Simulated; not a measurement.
# MnSb2O6: the cost of one run

Computed with an electronic-structure code (DFT PBE, scalar-relativistic, plane waves, PAW, unless a step's input says otherwise).

## (1) The starting structure

It takes space group P321 (No. 150, trigonal). The conventional cell has a = 8.802 Å, b = 8.802 Å, c = 4.721 Å, α = 90.00°, β = 90.00°, γ = 120.00°. Mn (site symmetry 2) is surrounded by 6 O at 2.15 to 2.23 Å. Around Sb (site symmetry 2) lie 6 O at 2.00 to 2.02 Å. Sb (site symmetry 32) is surrounded by 6 O at 1.95 Å. Sb (site symmetry 3) has 6 O at 1.96 to 1.97 Å as nearest neighbours. O (site symmetry 1) is surrounded by 2 Sb at 1.95 to 2.01 Å and 1 Mn at 2.23 Å. O (site symmetry 1) is surrounded by 2 Sb at 1.96 to 2.02 Å and 1 Mn at 2.18 Å. O (site symmetry 1) has 2 Sb at 1.97 to 2.00 Å and 1 Mn at 2.15 Å as nearest neighbours.

Structure file:

```cif
data_structure
_symmetry_space_group_name_H-M 'P 1'
_symmetry_Int_Tables_number 1
_cell_length_a 8.8020
_cell_length_b 8.8020
_cell_length_c 4.7210
_cell_angle_alpha 90.000
_cell_angle_beta 90.000
_cell_angle_gamma 120.000
_cell_volume 316.76
loop_
_atom_site_label
_atom_site_type_symbol
_atom_site_fract_x
_atom_site_fract_y
_atom_site_fract_z
_atom_site_occupancy
Mn1 Mn 0.63800 0.00000 0.00000 1
Mn2 Mn 0.00000 0.63800 0.00000 1
Mn3 Mn 0.36200 0.36200 0.00000 1
Sb1 Sb 0.30740 0.00000 0.50000 1
Sb2 Sb 0.00000 0.30740 0.50000 1
Sb3 Sb 0.69260 0.69260 0.50000 1
Sb4 Sb 0.00000 0.00000 0.00000 1
Sb5 Sb 0.33333 0.66667 0.50700 1
Sb6 Sb 0.66667 0.33333 0.49300 1
O1 O 0.10130 0.89050 0.76440 1
O2 O 0.10950 0.21080 0.76440 1
O3 O 0.78920 0.89870 0.76440 1
O4 O 0.89050 0.10130 0.23560 1
O5 O 0.21080 0.10950 0.23560 1
O6 O 0.89870 0.78920 0.23560 1
O7 O 0.22350 0.77360 0.28420 1
O8 O 0.22640 0.44990 0.28420 1
O9 O 0.55010 0.77650 0.28420 1
O10 O 0.77360 0.22350 0.71580 1
O11 O 0.44990 0.22640 0.71580 1
O12 O 0.77650 0.55010 0.71580 1
O13 O 0.47240 0.58980 0.73000 1
O14 O 0.41020 0.88260 0.73000 1
O15 O 0.11740 0.52760 0.73000 1
O16 O 0.58980 0.47240 0.27000 1
O17 O 0.88260 0.41020 0.27000 1
O18 O 0.52760 0.11740 0.27000 1
```

## (2) Relax cell and atoms

input.yaml reads:

```yaml
crystal:
  lattice:
    - [8.802, 0.0, 0.0]
    - [-4.401, 7.6227556041, 0.0]
    - [0.0, 0.0, 4.721]
  atoms:
    - { symbol: Mn, position: [0.638, 0.0, 0.0], spin: 4.53 }
    - { symbol: Mn, position: [0.0, 0.638, 0.0], spin: 4.53 }
    - { symbol: Mn, position: [0.362, 0.362, 0.0], spin: 4.53 }
    - { symbol: Sb, position: [0.3074, 0.0, 0.5] }
    - { symbol: Sb, position: [0.0, 0.3074, 0.5] }
    - { symbol: Sb, position: [0.6926, 0.6926, 0.5] }
    - { symbol: Sb, position: [0.0, 0.0, 0.0] }
    - { symbol: Sb, position: [0.3333333333, 0.6666666667, 0.507] }
    - { symbol: Sb, position: [0.6666666667, 0.3333333333, 0.493] }
    - { symbol: O, position: [0.1013, 0.8905, 0.7644] }
    - { symbol: O, position: [0.1095, 0.2108, 0.7644] }
    - { symbol: O, position: [0.7892, 0.8987, 0.7644] }
    - { symbol: O, position: [0.8905, 0.1013, 0.2356] }
    - { symbol: O, position: [0.2108, 0.1095, 0.2356] }
    - { symbol: O, position: [0.8987, 0.7892, 0.2356] }
    - { symbol: O, position: [0.2235, 0.7736, 0.2842] }
    - { symbol: O, position: [0.2264, 0.4499, 0.2842] }
    - { symbol: O, position: [0.5501, 0.7765, 0.2842] }
    - { symbol: O, position: [0.7736, 0.2235, 0.7158] }
    - { symbol: O, position: [0.4499, 0.2264, 0.7158] }
    - { symbol: O, position: [0.7765, 0.5501, 0.7158] }
    - { symbol: O, position: [0.4724, 0.5898, 0.73] }
    - { symbol: O, position: [0.4102, 0.8826, 0.73] }
    - { symbol: O, position: [0.1174, 0.5276, 0.73] }
    - { symbol: O, position: [0.5898, 0.4724, 0.27] }
    - { symbol: O, position: [0.8826, 0.4102, 0.27] }
    - { symbol: O, position: [0.5276, 0.1174, 0.27] }
basis:
  ecutwfc: 420
kpoints:
  mp_grid: { grid: [3, 3, 4] }
hamiltonian:
  xc: pbe
scf:
  occupations: { method: gaussian, width: 0.1 }
output:
  forces: true
  stress: true
  eigenvalues: true
  populations: true
magnetization:
  spin_polarized: true
relax:
  adjacent_minimum: "off"
  f_tol: 0.05
  max_steps: 80
  cell: { stress_tol: 0.5 }
```

Started as:

```sh
$ dft run input.yaml --threads 4 --pin off --max-ram 10240MiB --backend cpu --events-out ev --progress --plain --runs-dir out
```

**Question.** How long does this run take on 4 threads of Intel Xeon 6975P-C (Granite Rapids), shared host, and how much memory does it need?

About 2.5 min, with a peak of 1.8 GiB.
